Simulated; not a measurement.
Level of theory: DFT PBE, scalar-relativistic, plane waves, PAW. Cutoff 420 eV, Γ-centred meshes of about 0.25 Å⁻¹ or finer for metals and 0.3 Å⁻¹ for insulators (2π included), Gaussian smearing. No spin polarisation.

This relaxed B₃N cell comes from a structure search over trial cells.

Space group P222_1 (No. 17). a = 3.485 Å, b = 4.455 Å, c = 3.461 Å, α = 90.00°, β = 90.00°, γ = 90.00°
```
atom  site  symmetry       x       y       z
   B    2d       .2. 0.5000  0.2880  0.2500
   B    2c       .2. 0.0000  0.3038  0.7500
   B    2a       2.. 0.2136  0.0000  0.0000
   N    2b       2.. 0.7451  0.5000  0.0000
```

Question: Is this structure dynamically stable?

Answer: As far as tested, yes. The phonons on a 2×2×2 q mesh of the computed 8-atom cell show no imaginary mode. (Phonon run: 10×8×10 k mesh, Gaussian smearing of 0.10 eV.) After random moves of the atoms it relaxes back. The optical modes at Γ run from 172 to 1120 cm⁻¹, and the highest mode on the mesh lies at 1159 cm⁻¹. B on its first site has 2 N at 1.54 Å and 2 B at 1.84 Å; B on its second site is surrounded by 2 N at 1.52 Å and 2 B at 1.77 Å; B on its third site is surrounded by 4 B at 1.77–1.84 Å; around N lie 4 B at 1.52–1.54 Å. The phonon run warned that its eigensolver hadn't fully converged.

Phonons of metals hang on the k mesh and the smearing.

Wall time of the runs, where recorded: PBE cell relaxation (8 atoms), 41 s on 4 threads; PBE phonon run, 13 min on 3 threads. They ran on Arm Neoverse V1. Launch command of the longer: `dft run input.yaml --threads 3 --pin off --max-ram 7680MiB --backend cpu --events-out ev --progress --plain --runs-dir out`. This isn't a like-for-like benchmark. The hosts were shared with other jobs. The program was a development build.
